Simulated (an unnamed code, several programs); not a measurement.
LaLuN2 as one 4-atom ordering (P4/mmm) on the rocksalt lattice, relaxed with r2SCAN in the unnamed code (plane waves, PAW): the symmetry is P4/mmm (No. 123, tetragonal); a = 3.576 Å, c = 5.054 Å in the conventional setting, 16.16 Å³ an atom. La is surrounded by 6 N at 2.53 Å; N is surrounded by 2 La at 2.53 Å and 4 Lu at 2.53 Å; Lu is surrounded by 6 N at 2.53 Å; N is surrounded by 2 Lu at 2.53 Å and 4 La at 2.53 Å. The cell was then scaled with its shape and fractional coordinates held, which makes it stiffer than a relaxed compression. These are computed values for a spin-unpolarised cell that may be hypothetical; none is a measurement.

```
V (Å³/atom)  E (meV/atom)
     15.190         30.01
     16.159          0.00
     16.644          6.24
     17.129         23.76
```

Question: Pass a cubic E = c₀ + c₁u + c₂u² + c₃u³, with u = V − 16.280 Å³, through these points.

Answer: c₀ = 0.38, c₁ = +6.523, c₂ = 27.453, c₃ = -3.1829 (meV and Å³).

Question: Where is the minimum, and what bulk modulus follows?

Answer: dE/du = 0 at u = -0.116, so V₀ = 16.16 Å³. B = V₀ d²E/dV² = 16.16 × (2c₂ + 6c₃u) = 16.16 × 57.129 = 923 meV/Å³, and 1 meV/Å³ is 0.16022 GPa: 148 GPa. A third-order Birch-Murnaghan fit to all five points gives 16.16 Å³ and 146 GPa.

Question: Predict the energy and the pressure at the withheld volume, 15.674 Å³.

Answer: With u = -0.606: E ≈ 7.22 meV and P = −dE/dV ≈ +4.85 GPa. The run gives 7.20 meV and, from its stress, +4.84 GPa.

Time and hardware: 5 of the runs behind this (r2SCAN single point; inputs of 4 atoms) took 5.6 to 6.7 s of wall time each (median 6.2 s), on 2 threads of Arm Neoverse V1. Launch command: `dft run input.yaml --threads 2 --pin off --max-ram 2764MiB --backend cpu --events-out ev --progress --plain --runs-dir out`. The hosts were shared with other jobs. The unnamed code was a development build.
